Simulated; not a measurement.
ZnCdSe2 as one 4-atom ordering (P3m1) on the wurtzite lattice, relaxed with r2SCAN, was run in a plane-wave code under altered settings. All numbers are computed, without spin polarisation but where a row says otherwise.

```yaml
crystal:
  lattice:
    - [4.15434, 0.00000, 0.00000]
    - [-2.07717, 3.59777, 0.00000]
    - [0.00000, 0.00000, 6.88218]
  atoms:
    - { symbol: Zn, position: [0.33333, 0.66667, 0.99887] }
    - { symbol: Cd, position: [0.66667, 0.33333, 0.50586] }
    - { symbol: Se, position: [0.33333, 0.66667, 0.35492] }
    - { symbol: Se, position: [0.66667, 0.33333, 0.89034] }
```

The base run's other keys:
```yaml
kpoints:
  mp_grid: { grid: [6, 6, 2] }
hamiltonian:
  xc: hse06
scf:
  occupations: { method: fixed }
  n_extra_bands: 5
```

It takes 19 iterations with 1985 plane waves at 420 eV and 14 k points, and leaves a mean stress of +0.59 GPa. The gap over this mesh is 1.727 eV.

Outcomes, with energy and stress as changes against the base:
```
                              setting    outcome  ΔF (meV/atom)  Δ mean stress (GPa)  gap on the mesh (eV)  iterations
PBE hybrid, exx coeff 0.5, unscreened  converged              –                 -1.2                 4.133          24
            scf.exx.ecutfock_ratio: 4  converged            0.0                  0.0                 1.727          19
                scf.n_extra_bands: 24  converged            0.0                  0.0                 1.727          19
      kpoints.mp_grid.grid: [8, 8, 1]  converged            -48                 -0.3                 1.735          20
```
A dash marks a value that wasn't obtained or can't be compared. Stress is positive in compression. The base's mesh is coarse for a hybrid, so its own values aren't converged.

- PBE hybrid, exx coeff 0.5, unscreened. That is 50 % exact exchange, at all ranges, against HSE06's 25 % screened at 0.208 1/Å. The mean stress moves by -1.2 GPa and the gap on the mesh by +2.407 eV (to 4.133). Totals of different functionals aren't comparable.
- kpoints.mp_grid.grid: [8, 8, 1]. The free energy moves by -48 meV an atom, the mean stress by -0.3 GPa (single components by up to 3.6) and the gap on the mesh by +0.009 eV (to 1.735). The mesh is too coarse.

Within 1 meV an atom, 0.1 GPa and 0.005 eV of the base stay: scf.exx.ecutfock_ratio: 4; scf.n_extra_bands: 24.

The runs are scalar-relativistic, without spin-orbit coupling.

The program warns that its thresholds are loose for a hybrid's stress.

The meshes of the hybrids are coarse, so their gaps aren't converged to the digits shown.

Run times: 5 timed runs behind this (inputs of 4 atoms) took 27 to 35 s of wall time each (median 33 s), on 4 threads (processor not recorded). Among them: HSE06 single point, 30 s. Launch command: `dft run input.yaml --threads 4 --pin off --max-ram 3686MiB --backend cpu --events-out ev --progress --plain --runs-dir out`. The program was a development build.
